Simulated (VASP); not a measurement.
# PbSe (Fm-3m) in VASP: notebook

The runs below take PbSe through single point, with PBE.

Program: VASP 6.6.1. These are calculated values, not measurements. Logs are shortened: lines on timing, memory, paths and dates and some standing lists are left out, and cuts for length are marked.

**The experiment to reproduce.**

From a printed reference work, monograph, for a bulk crystal of PbSe: band gap 0.15 eV (direct) at 4.2 K; band gap 0.28 eV (direct) at 300 K.

The runs below are set against these values where they give the same quantity.

## Step 1: The cell of the first run

Symmetry: Fm-3m, No. 225, cubic system. The conventional cell has a = 6.121 Å, b = 6.121 Å, c = 6.121 Å, α = 90.00°, β = 90.00°, γ = 90.00°. Within 4.0 Å of Pb (site symmetry m-3m) lie 6 Se at 3.06 Å. Within 4.0 Å of Se (site symmetry m-3m) lie 6 Pb at 3.06 Å.

## Step 2: Single point, PBE

INCAR reads:

```
PREC     = Accurate       # precision mode
ENCUT    = 500            # plane-wave cutoff, eV
EDIFF    = 1E-6           # SCF threshold, eV
ISMEAR   = 0              # smearing method
SIGMA    = 0.1            # smearing width, eV
LREAL    = False          # projectors in reciprocal space
LASPH    = True           # aspherical terms in the spheres
NELM     = 120            # most SCF steps
ALGO     = Normal         # electronic algorithm
ISIF     = 2              # what is computed and relaxed
LWAVE    = False          # write WAVECAR
LCHARG   = False          # write CHGCAR
GGA      = PE             # functional
NBANDS   = 17             # bands
GGA_COMPAT= False
```

KPOINTS reads:

```
regular mesh
0
Gamma
  6 6 6
```

POSCAR reads:

```
PbSe
1.0
    0.0000000000      3.0606500000      3.0606500000
    3.0606500000      0.0000000000      3.0606500000
    3.0606500000      3.0606500000      0.0000000000
Pb Se
1 1
Direct
    0.0000000000      0.0000000000      0.0000000000
    0.5000000000      0.5000000000      0.5000000000
```

Potentials or basis: VASP PAW PBE potentials, release 64 (Pb_d, Se).

The run is started by

```
$ cat potpaw_PBE.64/Pb_d/POTCAR potpaw_PBE.64/Se/POTCAR > POTCAR
$ mpirun -np 1 vasp_std > vasp.out
```

OUTCAR:

```text
PREC = Accurate
   ENCUT = 500
   EDIFF = 1E-6
   ISMEAR = 0
   LREAL = False
   LASPH = True
   NELM = 120
   ISIF = 2
   GGA = PE

 ion  position               nearest neighbor table
   1  0.000  0.000  0.000-   2 3.06   2 3.06   2 3.06   2 3.06   2 3.06   2 3.06
   2  0.500  0.500  0.500-   1 3.06   1 3.06   1 3.06   1 3.06   1 3.06   1 3.06

  LATTYP: Found a face centered cubic cell.
 ALAT       =     6.1213000000

  Lattice vectors:

 A1 = (   0.0000000000,   3.0606500000,   3.0606500000)
 A2 = (   3.0606500000,   0.0000000000,   3.0606500000)
 A3 = (   3.0606500000,   3.0606500000,   0.0000000000)

Analysis of symmetry for initial positions (statically):
=====================================================================
 Subroutine PRICEL returns:
 Original cell was already a primitive cell.

 Routine SETGRP: Setting up the symmetry group for a
 face centered cubic supercell.

 Subroutine GETGRP returns: Found 48 space group operations
 (whereof 48 operations were pure point group operations)
 out of a pool of 48 trial point group operations.

The static configuration has the point symmetry O_h .

Analysis of symmetry for dynamics (positions and initial velocities):
=====================================================================
 Subroutine PRICEL returns:
 Original cell was already a primitive cell.

 Routine SETGRP: Setting up the symmetry group for a
 face centered cubic supercell.

 Subroutine GETGRP returns: Found 48 space group operations
 (whereof 48 operations were pure point group operations)
 out of a pool of 48 trial point group operations.

The dynamic configuration has the point symmetry O_h .

 Subroutine INISYM returns: Found 48 space group operations
 (whereof 48 operations are pure point group operations),
 and found     1 'primitive' translations

----------------------------------------------------------------------------------------

                                     Primitive cell

  volume of cell :      57.3418

  direct lattice vectors                    reciprocal lattice vectors
     0.000000000  3.060650000  3.060650000    -0.163363991  0.163363991  0.163363991
     3.060650000  0.000000000  3.060650000     0.163363991 -0.163363991  0.163363991
     3.060650000  3.060650000  0.000000000     0.163363991  0.163363991 -0.163363991

  length of vectors
     4.328412740  4.328412740  4.328412740     0.282954733  0.282954733  0.282954733

  position of ions in fractional coordinates (direct lattice)
     0.000000000  0.000000000  0.000000000
     0.500000000  0.500000000  0.500000000

  ion indices of the primitive-cell ions
[... 67 lines left out ...]
   LREAL  =      F    real-space projection
   EDIFFG = 0.1E-04   stopping-criterion for IOM
   NSW    =      0    number of steps for IOM
   IBRION =     -1    ionic relax: 0-MD 1-quasi-New 2-CG
   NFREE  =      0    steps in history (QN), initial steepest desc. (CG)
   ISIF   =      2    stress and relaxation
   ISYM   =      2    0-nonsym 1-usesym 2-fastsym
   POTIM  = 0.5000    time-step for ionic-motion
   TEBEG  =    0.0;   TEEND  =   0.0 temperature during run
   PSTRESS=    0.0 pullay stress
   NELECT =      20.0000    total number of electrons
   NUPDOWN=      -1.0000    fix difference up-down
   EMIN   =  10.00;   EMAX   =-10.00  energy-range for DOS
   EFERMI =   0.00;   METHOD = LEGACY
   ISMEAR =     0;   SIGMA  =   0.10  broadening in eV -4-tet -1-fermi 0-gaus
   EFERMI_NEDOS =   21; number of points for ismear=-14 and -15
   IALGO  =     38    algorithm
   IMIX   =      4    mixing-type and parameters
     AMIX     =   0.40;   BMIX     =  1.00
     AMIX_MAG =   1.60;   BMIX_MAG =  1.00
  volume/ion in A,a.u.               =      28.67       193.48
  Fermi-wavevector in a.u.,A,eV,Ry     =   1.152377  2.177676 18.068159  1.327972
  Thomas-Fermi vector in A             =   2.289028
   LORBIT       =      0    0 simple, 1 ext, 2 COOP (PROOUT), +10 PAW based schemes
   GGA     = PE    functional components
   LHFCALC =     F    Hartree Fock is set to
   AEXX    =    0.0000 exact exchange contribution
   IVDW    =     0    specifies the selected vdW correction
   LEPSILON=     F    determine dielectric tensor
   LRPA    =     F    only Hartree local field effects (RPA)
 non-spin polarized calculation
 Gauss-broadening in eV      SIGMA  =   0.10
  energy-cutoff  :      500.00
  volume of cell :       57.34
 maximum number of plane-waves:      1470
   NGX = 15   NGY = 15   NGZ = 15

 number of electron      20.0000000 magnetization

 Free energy of the ion-electron system (eV)
  ---------------------------------------------------
  ext. energy  EPLUGINS =         0.00000000
  ---------------------------------------------------
  free energy    TOTEN  =        -8.18132934 eV

  energy without entropy =       -8.18108371  energy(sigma->0) =       -8.18120653

 E-fermi :   5.2136     XC(G=0):  -9.5315

 val. band max:        5.0672428493   @ k =   0.5000   0.0000   0.0000
 cond. band min:       5.3598774503   @ k =   0.5000   0.0000   0.0000
 fundamental gap:      0.2926346010
 Fermi energy:         5.2135601481

 k-point     1 :       0.0000    0.0000    0.0000
  band No.  band energies     occupation
      1     -11.7675      2.00000
      2     -11.7675      2.00000
      3     -11.7675      2.00000
      4     -11.7636      2.00000
      5     -11.7636      2.00000
      6      -8.5285      2.00000
[... 297 lines left out ...]
      4     -11.7392      2.00000
      5     -11.7227      2.00000
      6      -7.0714      2.00000
[... 9 lines left out ...]
     16      16.7350      0.00000
     17      17.7161      0.00000

------------------------ aborting loop because EDIFF is reached ----------------------------------------

  FORCE on cell =-STRESS in cart. coord.  units (eV):
  Direction    XX          YY          ZZ          XY          YZ          ZX
  --------------------------------------------------------------------------------------
  -------------------------------------------------------------------------------------
  Total        0.8439398      0.8439398      0.8439398      0.0000000     -0.0000000      0.0000000
  in kB       23.5803927     23.5803927     23.5803927      0.0000000     -0.0000000      0.0000000
  external PRESSURE =      23.5803927 kB  Pullay stress =       0.0000000 kB

 VOLUME and BASIS-vectors are now :
 -----------------------------------------------------------------------------
  energy-cutoff  :      500.00
  volume of cell :       57.34
      direct lattice vectors                 reciprocal lattice vectors
     0.000000000  3.060650000  3.060650000    -0.163363991  0.163363991  0.163363991
     3.060650000  0.000000000  3.060650000     0.163363991 -0.163363991  0.163363991
     3.060650000  3.060650000  0.000000000     0.163363991  0.163363991 -0.163363991

 POSITION                                       TOTAL-FORCE (eV/Angst)
 -----------------------------------------------------------------------------------
      0.00000      0.00000      0.00000        -0.000000      0.000000     -0.000000
      3.06065      3.06065      3.06065         0.000000     -0.000000      0.000000
 -----------------------------------------------------------------------------------
    total drift:                                0.000000     -0.000000     -0.000000

  FREE ENERGIE OF THE ION-ELECTRON SYSTEM (eV)
  ---------------------------------------------------
  free  energy   TOTEN  =        -8.1813293441 eV

  energy  without entropy=       -8.1810837087  energy(sigma->0) =       -8.18120653
```

Run time: 9.1 s. Hardware: 1 thread of Intel Xeon 8481C, shared host; peak memory 0.17 GiB.

Results:

```yaml
Free_energy: -8.1813 eV
Pressure: 2.4 GPa
Band_gap_on_the_k_mesh: 0.29 eV
```

Levels at points of the mesh, in eV from the valence-band top:
```
           k point  band 6  band 7  band 8  band 9  band 10  band 11  band 12  band 13  band 14  band 15
(0.00, 0.00, 0.00)  -13.60   -6.30   -1.88   -1.88    -1.88     4.71     4.71     4.71     6.52     6.52
(0.50, 0.00, 0.00)  -12.53   -8.80   -1.47   -1.47     0.00     0.29     1.70     1.70     8.55    10.15
(0.50, 0.50, 0.00)  -12.16   -7.38   -4.98   -3.24    -3.24     3.69     5.61     5.61     6.05    11.29
```

Caveat: spin-orbit coupling is left out, which moves the levels of the heavy elements. A k mesh can miss the band edges.

(Part 1 of 2 ends here.)
